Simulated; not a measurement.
## LaSb: pressure and formation energy against volume per atom

All results are calculated. Plane-wave density functional theory, PAW datasets, Gaussian smearing 0.05 eV: one cell in which all forces lie under 0.002 eV/angstrom; stress (xx yy zz yz xz xy) and pressure positive in compression; site moments are of spin alone; formation energy from the elements run alike, uncorrected.

Cell of the first row (space group Fm-3m, No. 225):
```
LaSb
1.0
      0.0000     3.2361     3.2361
      3.2361     0.0000     3.2361
      3.2361     3.2361     0.0000
La Sb
1 1
Direct
  0.50000 0.50000 0.50000
  0.00000 0.00000 0.00000
```

Settings of every row: paw set soft_2; functional r2SCAN; spin treatment none; moment partition spheres; spin axis none; wave cutoff 500 eV; k mesh 10x10x10; SCF start atoms; lower state search light; symmetry use detected.

Atom first moment, atom hubbard u: 0 on all atoms.

| row | volume per atom (Å³) | pressure (GPa) | formation energy (eV per atom) |
| --- | --- | --- | --- |
| 1 | 33.89 | 2.519 | -1.5216 |
| 2 | 34.596 | 1.236 | -1.5299 |
| 3 | 35.111 | 0.373 | -1.5324 |
| 4 | 35.161 | 0.292 | -1.5325 |
| 5 | 35.302 | 0.069 | -1.5327 |
| 6 | 36.008 | ? | ? |
| 7 | 36.714 | -1.943 | -1.5241 |
| 8 | 37.773 | -3.200 | -1.507 |

Question: what pressure and formation energy should row 6 give?

Worked fit of pressure. Take u = (V_r/V)^(2/3) − 1 with V_r = 35.161 Å³ an atom, which is twice the finite (Eulerian) strain; such expansions in the strain, on which the Birch-Murnaghan equation of state is built, carry the rest volume and the bulk modulus. The shown rows have u = 0.02485, 0.01086, 0.00095, 0, -0.00266, -0.0284, -0.04665. Least squares give pressure = 0.2922 + 84.516 × u + 206.62 × u² GPa; a straight line predicts inner rows, each left out in turn, worse (root mean square 0.084 against 0.0014 GPa). The rows lie off it by -0.001, 0.002, 0.000, 0.000, 0.000, -0.002, 0.001. The pressure vanishes at u = -0.0035, or V = 35.35 Å³ an atom, and there the bulk modulus at fixed shape and fractions is B = −V dP/dV = (2/3)(1 + u) dP/du = 55.2 GPa. The withheld row has u = -0.01574, so the fit gives 0.2922 + 84.516 × (-0.01574) + 206.62 × (-0.01574)² = -0.987 GPa.

The calculation gave -0.990 GPa. The fit lies 0.003 GPa (0.052 % of the column's range) above it; its largest miss of a shown row is 0.002 GPa.

Worked fit of formation energy. Take u = (V_r/V)^(2/3) − 1 with V_r = 35.161 Å³ an atom, which is twice the finite (Eulerian) strain; such expansions in the strain, on which the Birch-Murnaghan equation of state is built, carry the rest volume and the bulk modulus. The shown rows have u = 0.02485, 0.01086, 0.00095, 0, -0.00266, -0.0284, -0.04665. Least squares give formation energy = −1.53252 + 0.0959 × u + 13.789 × u² eV per atom; a straight line predicts inner rows, each left out in turn, worse (root mean square 0.0056 against 3.8e-05 eV per atom). All shown rows lie on it to the printed digit. The withheld row has u = -0.01574, so the fit gives −1.53252 + 0.0959 × (-0.01574) + 13.789 × (-0.01574)² = -1.5306 eV per atom.

The calculation gave -1.5306 eV per atom. The fit meets it to the printed digit.

Time and hardware: 8 timed runs behind this (r2SCAN single point; inputs of 2 atoms) needed 2.8 to 11 s of wall time each (median 3.1 s), on 2 threads of Arm Neoverse N1 or Intel Xeon Platinum 8488C (Sapphire Rapids). Launch command: `dft run input.yaml --threads 2 --pin off --max-ram 3072MiB --backend cpu --events-out ev --progress --plain --runs-dir out`. The hosts were shared, and the program was a development build.
